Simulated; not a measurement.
All numbers below come from an electronic-structure code, DFT PBE, scalar-relativistic, plane waves, PAW. All cells share a 420 eV cutoff and Γ-centred k meshes spaced about 0.3 Å⁻¹ or finer (0.25 for metals, 2π included). These runs have no spin polarisation.

A search over trial structures of Hg₃IrN₂ gave this relaxed cell.

```cif
data_structure
_symmetry_space_group_name_H-M 'P 1'
_symmetry_Int_Tables_number 1
_cell_length_a 5.4659
_cell_length_b 5.4659
_cell_length_c 4.9337
_cell_angle_alpha 90.000
_cell_angle_beta 90.000
_cell_angle_gamma 90.000
_cell_volume 147.40
loop_
_atom_site_label
_atom_site_type_symbol
_atom_site_fract_x
_atom_site_fract_y
_atom_site_fract_z
_atom_site_occupancy
Hg1 Hg 0.00000 0.00000 0.50000 1
Hg2 Hg 0.00000 0.50000 0.00000 1
Hg3 Hg 0.50000 0.00000 0.00000 1
Ir1 Ir 0.50000 0.50000 0.00000 1
N1 N 0.50000 0.50000 0.61620 1
N2 N 0.50000 0.50000 0.38381 1
```

Problem. Is this structure dynamically stable?

Solution. As far as tested, yes. The phonons on a 1×1×2 q mesh of the computed 6-atom cell show no imaginary mode. (Phonon run: 6×6×6 k mesh, Gaussian smearing of 0.10 eV.) After random moves of the atoms it relaxes back. The optical modes at Γ run from 20 to 2046 cm⁻¹. Hg on a site of symmetry 4/mmm is surrounded by 8 Hg at 3.68 Å and 8 N at 3.91 Å; around Hg on a site of symmetry mmm lie 2 Ir at 2.73 Å, 4 N at 3.32 Å and 8 Hg at 3.68–3.86 Å; Ir is surrounded by 2 N at 1.89 Å and 4 Hg at 2.73 Å; N has 1 N at 1.15 Å, 1 Ir at 1.89 Å, 1 Ir at 3.04 Å, 4 Hg at 3.32 Å, 1 N at 3.79 Å and 8 Hg at 3.91–4.09 Å.

These runs have no spin–orbit coupling, which can matter for Hg and Ir. Phonons of metals hang on the k mesh and the smearing.

Wall times, where recorded: PBE cell relaxation (6 atoms), 3.1 min on one thread; PBE phonon run, 8.9 min on 3 threads. They ran on Arm Neoverse V1. Launch command of the longer: `dft run input.yaml --threads 3 --pin off --max-ram 7680MiB --backend cpu --events-out ev --progress --plain --runs-dir out`. The times give a sense of scale, and aren't a controlled comparison. The hosts were shared, so the times are rough. The program was a development build.
